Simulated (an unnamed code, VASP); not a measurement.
**Cross-check of Si47C47O (O_C-V_Si (Si site 1) basal) between VASP and the unnamed code**

One calculation is typed for both programs; each brings its own data sets. How far apart do they land? Of the first pair: The cell is taken from a series of runs on this material, whose earlier steps may have relaxed, scaled, displaced or heated it; both programs get it as it stands.

Main program and level: unnamed code; plane waves, with VASP 6.6.1 beside it; PBE.

## Step 1: Starting point

The cell holds 95 atoms: 47 Si, 47 C and 1 O. Cell: a = 10.718 Å, b = 10.718 Å, c = 10.129 Å, α = 90.0°, β = 90.0°, γ = 120.0°. It derives from SiC (SiC (P6_3mc)). Nearest the centre at fractional (0.500, 0.500, 0.500): C87 at 2.06 Å, C68 at 2.08 Å, C78 at 2.08 Å, O95 at 2.20 Å, Si42 at 3.08 Å, Si43 at 3.08 Å, Si15 at 3.08 Å, Si26 at 3.08 Å. The cell carries charge −1.

## Step 2: unnamed code: single point, PBE, pair 1

The unnamed code runs on its default PAW (the set named soft_2) files.

With cell and atoms fixed, the geometry can't cause a difference; cores, projectors, grids and the points listed under the comparison can.

Contents of input.yaml:

```yaml
crystal:
  lattice:
    - [9.28241338, 5.35920398, 0.0]
    - [-9.28241348, 5.35920381, 0.0]
    - [0.0, 0.0, 10.12919782]
  atoms:
    - { symbol: Si, position: [0.00077953008, 0.0006638464, 0.50083423091] }
    - { symbol: Si, position: [0.16520972668, 0.33097283451, 0.50171946641] }
    - { symbol: Si, position: [0.33106296747, 0.16507855083, 0.50173852046] }
[... 1 atom line left out ...]
    - { symbol: Si, position: [0.167096535, 0.1669765616, 0.24950827713] }
[... 3 atom lines left out ...]
    - { symbol: Si, position: [0.33267567688, 0.33254702042, 0.74952977283] }
[... 5 atom lines left out ...]
    - { symbol: C, position: [0.33320294054, 0.16657918991, 0.18672170821] }
[... 2 atom lines left out ...]
    - { symbol: C, position: [0.33201012455, 0.16522266973, 0.68785416965] }
[... 1 atom line left out ...]
    - { symbol: C, position: [0.16560099196, 0.16548403449, 0.4379394437] }
[... 5 atom lines left out ...]
    - { symbol: Si, position: [0.16717012128, 0.83280507713, 0.50094452242] }
[... 1 atom line left out ...]
    - { symbol: Si, position: [0.00167966168, 0.83461318489, 0.24906413168] }
[... 2 atom lines left out ...]
    - { symbol: Si, position: [-0.00098153035, 0.66571796534, 0.74873480497] }
[... 5 atom lines left out ...]
    - { symbol: C, position: [-0.00019439783, 0.49997348846, 0.18704648947] }
    - { symbol: C, position: [0.16683909601, 0.83307342647, 0.18662566053] }
    - { symbol: C, position: [0.3335334977, 0.66634105948, 0.18633713976] }
    - { symbol: C, position: [-0.00087140393, 0.49927857704, 0.68664800689] }
    - { symbol: C, position: [0.16562795847, 0.83237821288, 0.68748778078] }
    - { symbol: C, position: [0.33312363016, 0.66653584378, 0.6876730993] }
    - { symbol: C, position: [0.00054888245, 0.83392680609, 0.4375695058] }
    - { symbol: C, position: [0.1675152017, 0.66640515936, 0.43785088322] }
[... 4 atom lines left out ...]
    - { symbol: Si, position: [0.50016647106, -0.00020372837, 0.50011212505] }
    - { symbol: Si, position: [0.66605065617, 0.3339827109, 0.50201638339] }
[... 1 atom line left out ...]
    - { symbol: Si, position: [0.49944291554, 0.33255904479, 0.24988943249] }
    - { symbol: Si, position: [0.66648607809, 0.16694389761, 0.24943006211] }
    - { symbol: Si, position: [0.834726648, 0.00155507133, 0.24905925115] }
    - { symbol: Si, position: [0.49929910068, 0.16612526989, 0.74955247348] }
    - { symbol: Si, position: [0.66584198893, -0.00111567027, 0.74873388952] }
[... 5 atom lines left out ...]
    - { symbol: C, position: [0.66644809827, 0.33340305446, 0.18635946907] }
[... 2 atom lines left out ...]
    - { symbol: C, position: [0.66666934491, 0.33298847723, 0.68768335977] }
    - { symbol: C, position: [0.83250026069, 0.16549775402, 0.68748831886] }
    - { symbol: C, position: [0.49778160718, 0.31563138609, 0.43270095448] }
    - { symbol: C, position: [0.66649609563, 0.16737810706, 0.43785111724] }
[... 4 atom lines left out ...]
    - { symbol: Si, position: [0.66953506656, 0.83883678544, 0.4995044411] }
[... 2 atom lines left out ...]
    - { symbol: Si, position: [0.66961797396, 0.66949669124, 0.24541548102] }
[... 1 atom line left out ...]
    - { symbol: Si, position: [0.49849238708, 0.66402897008, 0.74857155129] }
    - { symbol: Si, position: [0.66417960242, 0.49836586592, 0.74858599903] }
    - { symbol: Si, position: [0.83321564189, 0.83308700985, 0.74951051219] }
[... 3 atom lines left out ...]
    - { symbol: C, position: [0.50268920536, 0.50257679515, 0.1918240459] }
    - { symbol: C, position: [0.66742108901, 0.83358843131, 0.18849062158] }
    - { symbol: C, position: [0.83371422687, 0.66730290813, 0.18849637077] }
    - { symbol: C, position: [0.49804814799, 0.49789455938, 0.7031011583] }
    - { symbol: C, position: [0.66623566991, 0.83014455652, 0.68376380198] }
    - { symbol: C, position: [0.83028422075, 0.66611430491, 0.68376844266] }
    - { symbol: C, position: [0.50211067507, 0.8309809435, 0.43706767375] }
    - { symbol: O, position: [0.69353820868, 0.69340924986, 0.42666707883] }
    - { symbol: C, position: [0.8311075178, 0.50199526284, 0.43707418229] }
[... 2 atom lines left out ...]
    - { symbol: C, position: [0.83282883708, 0.83269930545, 0.93763592692] }
  host:
    repeats: [2, 2, 1]
    atoms:
      - { symbol: Si, position: [0.0, 0.0, 0.49984857] }
      - { symbol: Si, position: [0.33333333, 0.66666667, 0.49984857] }
      # ... 22 more atoms of the perfect host
total_charge: -1
basis:
  ecutwfc: 420
  xc_grid: 2
hamiltonian:
  xc: pbe
kpoints:
  mp_grid: { grid: [1, 1, 1] }
magnetization:
  spin_polarized: true
  initial_magnetization: 1
  spin_locking: { lock_magnetization: hard }
scf:
  occupations: { method: fermi_dirac, width: 0.01 }
  max_iter: 80
output:
  forces: true
  charged_corrections:
    epsilon: [7.02, 7.02, 7.32]
    static_epsilon: [10.34, 10.34, 11.03]
    defect_position: [0.5, 0.5, 0.49984]
checkpoint:
  read: "../qm1_M1.relax_smeared.run"
  write: "../cc0.qm1_M1.l1.6.run"
  compress: false
  write_wavefunctions: false
  write_every: 100000
```

Run with:

```console
$ dft run input.yaml --threads 4 --pin off --max-ram 14131MiB --backend cpu --events-out ev --progress --plain --runs-dir out
```

Numbers of over 12 decimals in the logs are rounded to 6 here.

The program printed:

```text
Warning: checkpoint.read: the run can stay near the saved state's solution: 95 site(s) moved relative to the saved geometry (max |Δs| = 5.868e-3 fractional); the SCF starts from the saved state under `checkpoint.density_extrapolation: transplant`, in force with no word given; its orbitals are not used off its sites. A run without `checkpoint.read` takes nothing of the state. A lower free energy from it at the same positions (and U, V and field ramp, if any), with starting moments typed, shows a solution that this start missed, and an equal or higher one rules none out (checkpoint.read, Limitations, in the input reference)
Engine: dft, aarch64-unknown-linux-gnu
Pseudopotentials: kind: paw
Pseudopotential: Si, paw, valence charge 4, recommended cutoff 420 eV (normal), Si.paw
Pseudopotential: C, paw, valence charge 4, recommended cutoff 420 eV (normal), C.paw
Pseudopotential: O, paw, valence charge 6, recommended cutoff 420 eV (normal), O.paw
Functional definition: PBE
  parameter kappa = 0.804
  parameter beta = 0.066725
  exchange = pbe_x(kappa = kappa, mu = beta*pi^2/3)
  correlation = pbe_c(beta = beta)
Crystal: 95 atoms, lattice volume = 1007.781 Å³
Basis set: ecut = 420 eV, 19671 PW (Γ), exchange–correlation on 144×144×144 points (8 copies of the dense FFT grid, shifted against one another)
Bands: 287, of which v1, the nominal top of the filled ones, is band 192 counted from 1 (191 counted from 0)
Symmetry: 1 space group operations
Space group: P1 (ITA 1), of the structure as read, at distance tolerance 1.0e-4 Å
Magnetic group: BNS 1.1 (UNI 1), of the structure as read, at distance tolerance 1.0e-4 Å
k-points: 1
Non-local potential: Si, projectors of the file, l = 0: 2, l = 1: 2, l = 2: 2
Non-local potential: C, projectors of the file, l = 0: 2, l = 1: 2, l = 2: 1
Non-local potential: O, projectors of the file, l = 0: 2, l = 1: 2, l = 2: 1
PAW form: soft (Blöchl's): semilocal exchange-correlation on the pseudo side does not see the compensation charge
PAW one-centre angular grid: Si, 110 points (default); XC on 64 Gauss nodes
PAW one-centre angular grid: C, 110 points (default); XC on 64 Gauss nodes
PAW one-centre angular grid: O, 110 points (default); XC on 64 Gauss nodes
Initial density: read from a saved state, or passed on in memory by an earlier SCF of this step, an earlier step, the calling program or the single point that the run made first, carried with its atoms to this geometry
Starting moments: Σ|m| = 1 μB on 95 of 95 sites; this step starts from the density that it was given
Initial wavefunctions: pseudopotential atomic-orbital guess
Functional: x = pbe(κ = 0.804, μ = 0.219515), c = pbe(β = 0.066725)
iter 1 solved again at ethr=3.97e-4 eV; its pass at ethr=3.10e-3 eV (dr2=1.52e0 eV) is discarded
SCF iter   1: F=—  HF=-42248.356688 eV  |F-HF|=—  |Δ(HF+E_count)|=         —  Δρ=7.67e-3 (↑2.06e-3 ↓7.67e-3)  dr2=1.52e0  dr2_m=1.19e-1  M=1.000 μB ∫|m|=1.202 μB  β_m=0.30  ethr=3.97e-4  ⟨swp⟩=4.0  Hψ=3574  notcnv=0
preconditioner: auto → Resta (q_TF=auto, 2.322 Å⁻¹)  ε∞=4.7  [insulator: Δε(μ)=0.217 eV  Ē_g=11.845 eV  σ=0.010 eV  W_gap=1.00  n_scr=210 (ndim 8)  ℏωp=22.9 eV  f_vac=0.000  D(μ)=0.00/eV (n_scr^D=0)  ε∞_Penn≈4.7]
spin=Collinear: Resta preconditioning applied to the charge; magnetization (m = ρ↑ − ρ↓) channel mixes plain (no charge-response kernel on spin).
SCF iter   2: F=—  HF=-42248.186805 eV  |F-HF|=—  |Δ(HF+E_count)|=   1.70e-1  Δρ=2.90e-3 (↑1.62e-3 ↓2.90e-3)  dr2=1.55e-1  dr2_m=2.73e-2  M=1.000 μB ∫|m|=1.130 μB  β_m=0.36  ethr=3.96e-4  ⟨swp⟩=3.5  Hψ=943  notcnv=0
preconditioner: auto → Kerker (q_TF=auto, 2.322 Å⁻¹)  [metal: Δε(μ)=0.019 eV  Ē_g=11.843 eV  σ=0.010 eV  W_gap=0.44  n_scr=210 (ndim 8)  ℏωp=22.9 eV  f_vac=0.000  D(μ)=40.19/eV (n_scr^D=326)]
spin=Collinear: Kerker preconditioning applied to the charge; magnetization (m = ρ↑ − ρ↓) channel mixes plain (no charge-response kernel on spin).
SCF iter   3: F=—  HF=-42248.186837 eV  |F-HF|=—  |Δ(HF+E_count)|=   3.24e-5  Δρ=1.41e-3 (↑1.20e-3 ↓1.41e-3)  dr2=1.45e-1  dr2_m=8.98e-4  M=1.000 μB ∫|m|=1.103 μB  β_m=0.59  ethr=4.05e-5  ⟨swp⟩=3.0  Hψ=1036  notcnv=0  defer=52
SCF iter   4: F=—  HF=-42248.200399 eV  |F-HF|=—  |Δ(HF+E_count)|=   1.36e-2  Δρ=4.42e-3 (↑6.00e-4 ↓4.42e-3)  dr2=4.37e-1  dr2_m=4.98e-2  M=1.000 μB ∫|m|=1.173 μB  β_m=0.46  ethr=3.78e-5  ⟨swp⟩=2.5  Hψ=880  notcnv=0  defer=59  recentre
SCF iter   5: F=—  HF=-42248.196917 eV  |F-HF|=—  |Δ(HF+E_count)|=   3.48e-3  Δρ=3.59e-3 (↑4.04e-4 ↓3.59e-3)  dr2=2.90e-1  dr2_m=3.38e-2  M=1.000 μB ∫|m|=1.170 μB  β_m=0.73  ethr=3.78e-5  ⟨swp⟩=1.5  Hψ=630  notcnv=0  defer=59
SCF iter   6: F=—  HF=-42248.198606 eV  |F-HF|=—  |Δ(HF+E_count)|=   1.69e-3  Δρ=3.03e-3 (↑3.03e-4 ↓3.03e-3)  dr2=2.29e-1  dr2_m=2.25e-2  M=1.000 μB ∫|m|=1.168 μB  β_m=0.87  ethr=3.78e-5  ⟨swp⟩=1.5  Hψ=632  notcnv=0  defer=59
[...]
atom  44  C     -0.51896408     0.01783292     0.14602030
  atom  45  C     -0.38359780    -0.03795641    -0.27537466
  atom  46  C      0.02891692     0.05058039     0.01960132
  atom  47  C     -0.08618768    -0.04639184    -0.00849871
  atom  48  C     -0.09947864     0.02611885    -0.03034039
  atom  49  Si    -0.13624329     0.15615640    -0.19382532
  atom  50  Si    -0.88971539    -0.82013340    -0.55135040
  atom  51  Si    -0.18273732    -0.07478834    -0.25754115
  atom  52  Si     0.18695533    -0.07105446     1.29426475
  atom  53  Si    -0.24639227     0.03852097     0.27397263
  atom  54  Si    -0.00386650    -0.03160297     0.09436877
  atom  55  Si    -0.16564198     0.09903446    -0.17393145
  atom  56  Si     0.06529843    -0.01770949    -0.10277398
  atom  57  Si    -0.10977981    -0.07768705    -0.08079285
  atom  58  Si    -0.02130374    -0.01913426     0.04887535
  atom  59  Si    -0.16587784     0.18907327     0.17572607
  atom  60  Si    -0.00063978     0.02611291     0.00989038
  atom  61  C      0.04033899    -0.00118700    -0.09509587
  atom  62  C      0.20202875     0.12046863    -0.29419160
  atom  63  C      0.02773552    -0.03062010    -0.08264095
  atom  64  C      0.01308214    -0.00811636     0.09835859
  atom  65  C      0.33285741     0.07181167     0.19142943
  atom  66  C      0.03413511    -0.01581371     0.10500099
  atom  67  C      0.38388650    -0.03726500    -0.27417885
[...]
atom  88  C     -0.12833470     0.24916774     0.06266803
  atom  89  C      0.12848304     0.24865102     0.06263875
  atom  90  C     -0.08718343     0.19919909     0.01354030
  atom  91  O     -0.00034590     0.15334840    -0.11290721
  atom  92  C      0.08717923     0.19876161     0.01329569
  atom  93  C     -0.35107569     0.23987085     0.25594380
  atom  94  C      0.35069649     0.24002070     0.25620078
  atom  95  C     -0.00054500     0.07696215     0.01211601
  max |Σ_I F_I| component: 4.42e-5 eV/Å
--- Charged-cell corrections in eV (Makov–Payne, q = -1.000 e, ε = [7.020, 7.020, 7.320] of the electrons, [10.340, 10.340, 11.030] with the ions) ---
  F (periodic)     = -42248.189339  (uncorrected; the corrections below are reported, never added to it)
  E_corr1          = +0.288587  (monopole, q²α_M/2ε̄L, of the cell on which ε is isotropic)
  F Makov-Payne    = n/a  (the rows are of the electrons' constant alone; dft place-levels tells what screens the charge)
  no potential alignment in this run, which stands beside a crystal: run the host's input off dft write-host-input, and read the two finished runs by dft place-levels (neither reads a slab, a wire or a sheet, whose cell leaves a vacuum)
--- Band table (eV) ---
  k-point 0 ↑: bands = [... 188 lower, 9.0304, 9.3016, 10.2102, 10.4882, 11.2352, 11.3224, 11.3715, 11.5120, ... 91 higher]
  k-point 0 ↓: bands = [... 188 lower, 9.0921, 9.6267, 10.7885, 10.8142, 11.2376, 11.3248, 11.3759, 11.5179, ... 91 higher]
```

Run time: 36 s. Hardware: 4 threads of Arm Neoverse V1, shared host; peak memory 1.9 GiB.

Reading the cycles: dr2 is the Hartree energy of the density residual (eV), the measure of convergence; HF is the Harris–Foulkes estimate of the energy, which meets the free energy F at convergence.

## Step 3: VASP: single point, PBE, pair 1

The same cell, functional, mesh and smearing now go to VASP, with its own data sets.

Lines of VASP's logs that name or quote its potential files are left out.

Contents of INCAR:

```
SYSTEM = Si47C47O
PREC = Accurate
ENCUT = 520
EDIFF = 1E-06
NELM = 200
ISMEAR = -1
SIGMA = 0.01
LREAL = Auto
ALGO = Normal
GGA = PE
NELECT = 383
NBANDS = 264
ISPIN = 2
MAGMOM = -0 -0 -0 0 -0 0 -0 -0 -0 -0 0 0 0 0 0 -0 -0 0 -0 -0 -0 0 0 0 0 0 0 0 -0 -0 -0 -0 -0 0 0 0 -0 -0 -0 -0 -0 0 0 -0 -0 0 0 0 0 0 0 0 0 0.01 0 0.01 0 0 0 0 -0 0 0 -0 0 0 0.02 0.19 0 0 0 0 0 -0 0 0 -0 0.19 0.02 0 0 -0 0 0.01 0 0 0.06 0 0 0 0 0 0 -0 0
LORBIT = 11
LWAVE = .FALSE.
LCHARG = .FALSE.
ISIF = 2
NUPDOWN = 1
LASPH = .TRUE.
GGA_COMPAT = .FALSE.
NCORE = 2
```

Contents of POSCAR:

```
Si47C47O
1.0
    9.2824133794      5.3592039794      0.0000000000
   -9.2824134800      5.3592038053      0.0000000000
    0.0000000000      0.0000000000     10.1291978199
Si C O
47 47 1
Direct
    0.0007795301      0.0006638464      0.5008342309
    0.1652097267      0.3309728345      0.5017194664
    0.3310629675      0.1650785508      0.5017385205
[... 1 atom line left out ...]
    0.1670965350      0.1669765616      0.2495082771
[... 3 atom lines left out ...]
    0.3326756769      0.3325470204      0.7495297728
[... 5 atom lines left out ...]
    0.3340915043      0.6659002066      0.5019895671
[... 2 atom lines left out ...]
    0.3326466231      0.4993265273      0.2499016008
[... 1 atom line left out ...]
    0.1662573845      0.4991719645      0.7495480838
[... 5 atom lines left out ...]
    0.6660506562      0.3339827109      0.5020163834
[... 1 atom line left out ...]
    0.4994429155      0.3325590448      0.2498894325
[... 2 atom lines left out ...]
    0.4992991007      0.1661252699      0.7495524735
[... 5 atom lines left out ...]
    0.6695350666      0.8388367854      0.4995044411
    0.8389730091      0.6694255077      0.4995092637
    0.4993018075      0.8327142875      0.2485919502
    0.6696179740      0.6694966912      0.2454154810
    0.8328409911      0.4991835724      0.2485966959
    0.4984923871      0.6640289701      0.7485715513
    0.6641796024      0.4983658659      0.7485859990
    0.8332156419      0.8330870098      0.7495105122
[... 4 atom lines left out ...]
    0.1666943415      0.3330705291      0.1867063593
    0.3332029405      0.1665791899      0.1867217082
[... 1 atom line left out ...]
    0.1653600282      0.3318887631      0.6878494028
    0.3320101245      0.1652226697      0.6878541697
    0.9975021189      0.3320048960      0.4380399382
    0.1656009920      0.1654840345      0.4379394437
    0.3321392712      0.9974037369      0.4380371896
[... 5 atom lines left out ...]
    0.3335334977      0.6663410595      0.1863371398
[... 2 atom lines left out ...]
    0.3331236302      0.6665358438      0.6876730993
    0.0005488825      0.8339268061      0.4375695058
    0.1675152017      0.6664051594      0.4378508832
    0.3157222691      0.4976579751      0.4326708040
[... 4 atom lines left out ...]
    0.6664480983      0.3334030545      0.1863594691
[... 2 atom lines left out ...]
    0.6666693449      0.3329884772      0.6876833598
[... 1 atom line left out ...]
    0.4977816072      0.3156313861      0.4327009545
    0.6664960956      0.1673781071      0.4378511172
    0.8340312550      0.0004250783      0.4375671953
[... 3 atom lines left out ...]
    0.5026892054      0.5025767951      0.1918240459
    0.6674210890      0.8335884313      0.1884906216
    0.8337142269      0.6673029081      0.1884963708
    0.4980481480      0.4978945594      0.7031011583
    0.6662356699      0.8301445565      0.6837638020
    0.8302842208      0.6661143049      0.6837684427
    0.5021106751      0.8309809435      0.4370676737
    0.8311075178      0.5019952628      0.4370741823
    0.4999464573      0.6678398391      0.9384550918
[... 2 atom lines left out ...]
    0.6935382087      0.6934092499      0.4266670788
```

Contents of KPOINTS:

```
Automatic mesh
0
Gamma
1 1 1
0 0 0
```

Potentials, in the order of the species: Si, C and O (PBE family, release 64).

Run with:

```console
$ mpirun -np 8 vasp_gam
```

The program printed:

```text
[banner, memory and clock lines left out]
running    8 mpi-ranks, on    1 nodes
[...]
LDA part: xc-table for (Slater+PW92), standard interpolation
 POSCAR, INCAR and KPOINTS ok, starting setup
[...]
entering main loop
       N       E                     dE             d eps       ncg     rms          rms(c)
DAV:   1     0.230553472723E+04    0.23055E+04   -0.19902E+05  1056   0.139E+03
DAV:   2    -0.521852925301E+03   -0.28274E+04   -0.26216E+04  1368   0.280E+02
DAV:   3    -0.782261892361E+03   -0.26041E+03   -0.25705E+03  1304   0.811E+01
DAV:   4    -0.789016588091E+03   -0.67547E+01   -0.67236E+01  1288   0.146E+01
DAV:   5    -0.789207644986E+03   -0.19106E+00   -0.19081E+00  1296   0.248E+00BRMIX: very serious problems
 the old and the new charge density differ
 old charge density:   382.00000 new  383.00000
    0.600E+01
DAV:   6    -0.703182740948E+03    0.86025E+02   -0.27627E+02  1248   0.228E+01    0.266E+01
DAV:   7    -0.701229705120E+03    0.19530E+01   -0.26039E+01  1344   0.794E+00    0.121E+01
DAV:   8    -0.700889051697E+03    0.34065E+00   -0.31667E+00  1248   0.320E+00    0.547E+00
DAV:   9    -0.701015395829E+03   -0.12634E+00   -0.14949E+00  1256   0.159E+00    0.399E+00
[...]
DAV:  19    -0.700924358932E+03    0.59552E-05   -0.25571E-05  1352   0.106E-02    0.205E-02
DAV:  20    -0.700924361650E+03   -0.27177E-05   -0.19466E-05  1248   0.796E-03    0.138E-02
DAV:  21    -0.700924361207E+03    0.44265E-06   -0.43115E-06   872   0.329E-03
   1 F= -.70092436E+03 E0= -.70091915E+03  d E =-.104224E-01  mag=     1.0000
```

Hardware: 8 MPI ranks of Intel Xeon Platinum 8259CL at 2.50GHz (Skylake/Cascade Lake), shared host.

OUTCAR, selected parts (step 3):

```text
  FREE ENERGIE OF THE ION-ELECTRON SYSTEM (eV)
  ---------------------------------------------------
  free  energy   TOTEN  =      -700.9243612069 eV

  energy  without entropy=     -700.9139388217  energy(sigma->0) =     -700.91915001

 magnetization (x)
# of ion       s       p       d       tot
------------------------------------------
    1       -0.000  -0.000   0.000  -0.000
    2       -0.001  -0.003   0.000  -0.004
    3       -0.001  -0.003   0.000  -0.005
    4        0.000   0.000   0.000   0.000
    5       -0.000  -0.000   0.000  -0.000
    6        0.000   0.000   0.000   0.000
    7       -0.000   0.000   0.000  -0.000
    8       -0.000  -0.000   0.000  -0.000
    9       -0.000  -0.001   0.000  -0.001
   10       -0.000   0.000   0.000   0.000
   11        0.000   0.001   0.000   0.001
   12        0.000   0.001   0.000   0.001
   13        0.000   0.001   0.000   0.001
[...]
--------------------------------------------------
tot          0.030   0.468   0.000   0.498
```

The run ends at a pressure of 1.58 GPa, with forces up to 1.4 eV/Å.

[end of part 1 of 3]

[Lines on the potential files, build, host, timing and source positions are cut from VASP's logs without a mark.]

[Logs are printed without paths, hosts, clocks, repeated set-up lines and the standing remarks that a program may print on its own settings, such as how far it seeks lower states.]

[Hosts, paths, dates, database ids (printed as entryN), source tags and the programs' standing remarks are cut or masked in the printed files.]

[VASP runs that did not converge can be left out without a line of their own.]
